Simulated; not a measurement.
## SbRh, one cell by several methods

```
Rh Sb
1.0
     0.00000    2.71199    2.71199
     2.71199    0.00000    2.71199
     2.71199    2.71199    0.00000
Rh Sb
1 1
Direct
  0.00000 0.00000 0.00000
  0.50000 0.50000 0.50000
```

Atoms are numbered in the order listed.

The structure comes from a relaxation in the same program, started in the rocksalt type, and has space group Fm-3m. Whether it is a known phase or the ground state wasn't checked.

No spin–orbit coupling, which matters for the heavy atoms here.

Levels of theory: DFT, PBE, PAW with the program's default frozen-core files, scalar-relativistic; DFT, PBE, all-electron PAW with datasets made for the crystal, scalar-relativistic; DFT, PBE, all-electron LAPW, scalar-relativistic.

For PAW: a Γ-centred 12×12×12 k mesh, Fermi–Dirac smearing of 0.08 eV, cutoff 420 eV, no spin polarisation. The crystal-made all-electron datasets (AE datasets) take a cutoff of 260 eV at this cell. LAPW targets a basis error of 0.25 meV/atom. The runs share mesh, smearing and spin set-up. Plane-wave (PAW) pressures include the program's estimate of the Pulay term.

Stress and pressure are positive in compression.

Levels count from the Fermi level.

```
                      quantity     PAW  AE datasets    LAPW
                pressure (GPa)   -0.01         0.00   -0.01
highest filled level at L (eV)  -0.824       -0.823  -0.823
  lowest empty level at L (eV)   4.740        4.741   4.741
highest filled level at Γ (eV)  -2.196       -2.197  -2.197
  lowest empty level at Γ (eV)   1.775        1.772   1.772
highest filled level at W (eV)  -0.156       -0.156  -0.156
```

PAW's pressure differs from the LAPW value by about 0.01 GPa or less.

Time and hardware: 3 timed runs behind this (inputs of 2 atoms) took 7.9 to 11 s of wall time each, on one thread (processor not recorded). The program was a development build.
